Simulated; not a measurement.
Method: DFT PBE, scalar-relativistic, plane waves, PAW. All cells share a 420 eV cutoff and Γ-centred k meshes spaced at most about 0.3 Å⁻¹ (about 0.25 or finer for metals, 2π included). No spin polarisation.

All energies are static (0 K, no zero-point motion).

Compare these two cells of Be3Pd2S, each relaxed at this level.

A.

```
CELL_PARAMETERS angstrom
2.37297 1.37004 3.54350
-2.37297 1.37004 3.54350
0.00000 -2.74007 3.54350
ATOMIC_POSITIONS crystal
Be 0.00000 0.50000 0.00000
Be 0.50000 0.00000 0.00000
Be 0.00000 0.00000 0.50000
Pd 0.62924 0.62924 0.62924
Pd 0.37076 0.37076 0.37076
S 0.00000 0.00000 0.00000
```

B.

```
CELL_PARAMETERS angstrom
4.88328 0.00000 0.00000
-2.44164 4.22905 0.00000
0.00000 0.00000 3.76957
ATOMIC_POSITIONS crystal
Be 0.50000 0.00000 0.50000
Be 0.50000 0.50000 0.50000
Be 0.00000 0.50000 0.50000
Pd 0.33333 0.66667 0.00000
Pd 0.66667 0.33333 0.00000
S 0.00000 0.00000 0.00000
```

**Question.** Which form is favoured at zero pressure, and by what margin per atom?

**Answer.** A is lower, by 59 meV/atom. A has space group R-3m (No. 166), 11.5 Å³/atom and no gap on its mesh; B has space group P6/mmm (No. 191), 13.0 Å³/atom and no gap. Counting Be or Pd atoms around S (for each partner element, those within 1.25 times its shortest distance or 1.15 times the sum of covalent radii, where it is the nearest in units of that sum or under 1.3), A has S 12 and B has S 6. The denser one is the lower, and pressure would at first widen the difference. In A, around Be lie 2 S at 2.24 Å, 4 Be at 2.37 Å, 2 Pd at 2.57 Å and 4 Pd at 2.74 Å; Pd has 3 Be at 2.57 Å, 6 Be at 2.74 Å, 4 Pd at 2.75–2.85 Å and 3 S at 2.77 Å; S has 6 Be at 2.24 Å and 6 Pd at 2.77 Å. In B, Be is surrounded by 4 Pd at 2.35 Å, 4 Be at 2.44 Å and 4 S at 3.08 Å; around Pd lie 6 Be at 2.35 Å, 3 S at 2.82 Å and 3 Pd at 2.82 Å; around S lie 6 Pd at 2.82 Å and 12 Be at 3.08 Å. Both come from invented guesses.

Cells relaxed within their symmetry can be saddle points.
